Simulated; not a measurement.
**Ta2Si2O: competing structures**

Level of theory: DFT PBE, scalar-relativistic, plane waves, PAW. Settings: cutoff 420 eV, Γ-centred meshes spaced at most about 0.3 Å⁻¹, and about 0.25 Å⁻¹ or finer for metals (2π included), Gaussian smearing. No spin polarisation.

The zero of energy is the elements' standard structures at the same level (O₂ as a molecule); no fitted shifts are applied.

These are static total energies at zero pressure. The comparison covers the computed candidates alone. Spin–orbit coupling, which can matter for Ta, is left out.

Invented guesses were relaxed alike, and ends that match in structure were merged. ΔE counts from the first row. Coordination counts Si or Ta atoms around O (for each partner element, those within 1.25 times its shortest distance or 1.15 times the sum of covalent radii, where it is the nearest in units of that sum or under 1.3; a plus sign parts groups by distance over the sum of covalent radii; the shortest distance is added where it exceeds 1.18 times the sum of covalent radii). The ends were matched against large subsets of the Crystallography Open Database and the Materials Project, so a missing match doesn't prove that a structure is unreported.

```tsv
#	reached from	type and space group	atoms	Å³/atom	coordination	ΔE (meV/atom)	gap on mesh (eV)	in databases
1	random cell	P4mm (No. 99)	5	14.5	O 1+4	0	0.00	no match
2	random cell	P6/mmm (No. 191)	5	18.5	O 2	30	0.00	no match
3	random cell	R-3m (No. 166)	5	14.4	O 6	100	0.00	no match
4	La2ZnNi2 type (Immm)	Immm (No. 71)	5	14.5	O 8 from 2.8 Å	396	0.00	no match
5	YGe2Rh2 type (I4/mmm)	I4/mmm (No. 139)	5	14.8	O 8	444	0.00	no match
6	SmGe2Ru2 type (I4/mmm)	I4/mmm (No. 139)	5	16.5	O 2+8	631	0.00	no match
```

The lowest: Space group P4mm (No. 99), tetragonal, a = 3.328 Å, c = 6.525 Å. Around Ta on its first site lie 4 O at 2.38 Å and 4 Si at 2.71 Å; around Ta on its second site lie 1 O at 2.03 Å and 4 Si at 2.61 Å; Si has 4 Si at 2.35 Å, 4 Ta at 2.61–2.71 Å and 2 O at 2.99 Å; O is surrounded by 1 Ta at 2.03 Å, 4 Ta at 2.38 Å and 4 Si at 2.99 Å. Its energy over the elements is −0.48 eV/atom. It lies below the elements, which doesn't yet make it stable against other compounds or structures. An observed structure of this formula, if there is one, may be missing.

```
CELL_PARAMETERS angstrom
3.32769 0.00000 0.00000
0.00000 3.32769 0.00000
0.00000 0.00000 6.52545
ATOMIC_POSITIONS crystal
Ta 0.00000 0.00000 0.38161
Ta 0.50000 0.50000 0.01758
Si 0.50000 0.00000 0.70914
Si 0.00000 0.50000 0.70914
O 0.50000 0.50000 0.32832
```

The second: Space group P6/mmm (No. 191), hexagonal, a = 4.008 Å, c = 6.661 Å. Ta is surrounded by 1 O at 1.93 Å, 6 Si at 2.70 Å and 1 Ta at 2.80 Å; Si is surrounded by 3 Si at 2.31 Å and 6 Ta at 2.70 Å; O is surrounded by 2 Ta at 1.93 Å. Counting Si or Ta atoms around O, the first has O 1+4 and the second has O 2. The first and the second both hold Si–Si nets. Shaken at random and relaxed again, row 2 came back. Cells without such a test can be saddle points. Some structure types and database cells were kept out of the candidates from the start, so a known form may be missing.
